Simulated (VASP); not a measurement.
Set up this calculation in VASP 6.6.1, as the native input.

```
Task                   : electric field gradients
Functional             : PBE
Potentials or basis    : VASP PAW PBE potentials, release 64 (Ge_d, Se)
Cutoff                 : 520 eV
k mesh                 : 10 × 10 × 10
Occupations            : fermi-dirac, width 0.08 eV
Spin                   : no spin polarisation
Dipole correction      : no
Further INCAR settings : ALGO = Normal; EDIFF = 1e-08; NBANDS = 17
```

The structure of GeSe lies in POSCAR:

```
GeSe
1.0
    0.0000000000      3.1724255451      3.1724255451
    3.1724255451      0.0000000000      3.1724255451
    3.1724255451      3.1724255451      0.0000000000
Ge Se
1 1
Direct
    0.0000000000      0.0000000000      0.0000000000
    0.2500000000      0.2500000000      0.2500000000
```

Measurements of this composition are mostly on another form, of space group No. 62.

These files were run (other wordings do the same):

INCAR

```
PREC     = Accurate       # precision mode
ENCUT    = 520            # plane-wave cutoff, eV
EDIFF    = 1E-8           # SCF threshold, eV
ISMEAR   = -1             # smearing method
SIGMA    = 0.08           # smearing width, eV
LREAL    = False          # projectors in reciprocal space
LASPH    = True           # aspherical terms in the spheres
NELM     = 100            # most SCF steps
ALGO     = Normal         # electronic algorithm
ISIF     = 2              # what is computed and relaxed
LWAVE    = False          # write WAVECAR
LCHARG   = False          # write CHGCAR
GGA      = PE             # functional
LEFG     = True         
NBANDS   = 17             # bands
```

KPOINTS

```
Automatic mesh
0
Gamma
  10 10 10
```

Potentials or basis: VASP PAW PBE potentials, release 64 (Ge_d, Se).

Run with:

```bash
$ cat potpaw_PBE.64/Ge_d/POTCAR potpaw_PBE.64/Se/POTCAR > POTCAR
$ mpirun -np 1 vasp_std > vasp.out
```

It gave:

The pressure is 0.0 GPa and the band gap on the k mesh is none (metal or under the smearing width).

It took 57 s on 1 thread of Intel(R) Xeon(R) Platinum 8488C (Sapphire Rapids) (shared host), peak memory 0.22 GiB.
